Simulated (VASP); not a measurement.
Write the native input for VASP 6.6.1 that does the following.

```yaml
Task: relaxation of cell and atoms
Functional: PBE
Potentials_or_basis: VASP PAW PBE potentials, release 64 (Ti_sv, S)
Cutoff: 600 eV
k_mesh: 7 × 7 × 7
Occupations: gaussian, width 0.05 eV
Spin: no spin polarisation
Further_INCAR_settings: ALGO = Fast; EDIFF = 1e-06; IBRION = 2; EDIFFG = -0.01; NSW = 60; ISIF = 3
```

The structure of TiS3 lies in POSCAR:

```
TiS3
1.0
    0.0000000000      3.4085110500      3.4085110500
    3.4085110500      0.0000000000      3.4085110500
    3.4085110500      3.4085110500      0.0000000000
Ti S
1 3
Direct
    0.5000000000      0.5000000000      0.5000000000
    0.2500000000      0.2500000000      0.2500000000
    0.7500000000      0.7500000000      0.7500000000
    0.0000000000      0.0000000000      0.0000000000
```

The cell was built by a generator and needn't be a form met in nature.

These files were run (other wordings do the same):

INCAR

```
SYSTEM = TiS3
PREC     = Accurate       ! precision mode
ENCUT    = 600            ! plane-wave cutoff, eV
EDIFF    = 1E-6           ! SCF threshold, eV
ISMEAR   = 0              ! smearing method
SIGMA    = 0.05           ! smearing width, eV
LREAL    = .FALSE.        ! projectors in reciprocal space
LASPH    = .TRUE.         ! aspherical terms in the spheres
NELM     = 60             ! most SCF steps
ALGO     = Fast           ! electronic algorithm
ISIF     = 3              ! what is computed and relaxed
LWAVE    = .FALSE.        ! write WAVECAR
LCHARG   = .FALSE.        ! write CHGCAR
GGA      = PE             ! functional
IBRION   = 2              ! ionic algorithm
NSW      = 60             ! ionic steps
EDIFFG   = -0.01          ! ionic threshold
```

KPOINTS

```
regular mesh
0
G
  7 7 7
  0 0 0
```

Potentials or basis: VASP PAW PBE potentials, release 64 (Ti_sv, S).

Command:

```console
$ cat potpaw_PBE.64/Ti_sv/POTCAR potpaw_PBE.64/S/POTCAR > POTCAR
$ mpirun -np 1 vasp_std > vasp.out
```

It gave:

```json
{
  "Relaxed volume": "15.21 Å³/atom",
  "Relaxed cell": "a = 4.415 Å, b = 4.415 Å, c = 4.415 Å, α = 60.00°, β = 60.00°, γ = 60.00°",
  "Space group after relaxing (to 0.05 Å)": "Fm-3m (No. 225)",
  "Energy gained by relaxing": "280.6 meV/atom",
  "Ionic steps": "16",
  "Pressure after relaxing": "0.1 GPa",
  "Band gap on the k mesh": "none (metal or under the smearing width)"
}
```

Caveat: the volume moved by over 15 % at a fixed basis, so the end points are rough.

Run time: 9.4 min on 1 thread of Intel(R) Xeon(R) Platinum 8375C CPU @ 2.90GHz (Ice Lake), with other jobs on the host, peak memory 0.27 GiB.
